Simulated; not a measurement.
The cell below belongs to a search over invented structures; it isn't taken from experiment.

Input and command of a plane-wave DFT calculation:

```yaml
crystal:
  lattice:
    - [3.7996032552, 0.0, 0.0]
    - [-1.8998016276, 3.2905529433, 0.0]
    - [0.0, 0.0, 17.7802317751]
  atoms:
    - { symbol: Si, position: [0.3333333333, 0.6666666667, 0.5284090054] }
    - { symbol: Si, position: [0.6666666667, 0.3333333333, 0.4715909946] }
    - { symbol: Si, position: [0.6666666667, 0.3333333333, 0.0284090054] }
    - { symbol: Si, position: [0.3333333333, 0.6666666667, 0.9715909946] }
    - { symbol: Si, position: [0.3333333333, 0.6666666667, 0.75] }
    - { symbol: Si, position: [0.6666666667, 0.3333333333, 0.25] }
    - { symbol: Sn, position: [0.3333333333, 0.6666666667, 0.3477678178] }
    - { symbol: Sn, position: [0.6666666667, 0.3333333333, 0.6522321822] }
    - { symbol: Sn, position: [0.6666666667, 0.3333333333, 0.8477678178] }
    - { symbol: Sn, position: [0.3333333333, 0.6666666667, 0.1522321822] }
basis:
  ecutwfc: 500
kpoints:
  mp_grid: { grid: [12, 12, 2] }
hamiltonian:
  xc: r2scan
scf:
  occupations: { method: gaussian, width: 0.1 }
output:
  forces: true
  stress: true
  eigenvalues: true
```

```bash
dft run input.yaml --threads 1 --pin off --max-ram 2560MiB --backend cpu --events-out ev --progress --plain --runs-dir out
```

Processor: Arm Neoverse N1, 1 thread, on a host shared with other jobs.

Question: Estimate time, memory and problem size.

Answer: About 86 s, peak memory 1.1 GiB. It solves 50 bands at 38 k points (after reduction by symmetry) with about 5573 plane waves, in 8 SCF iterations.
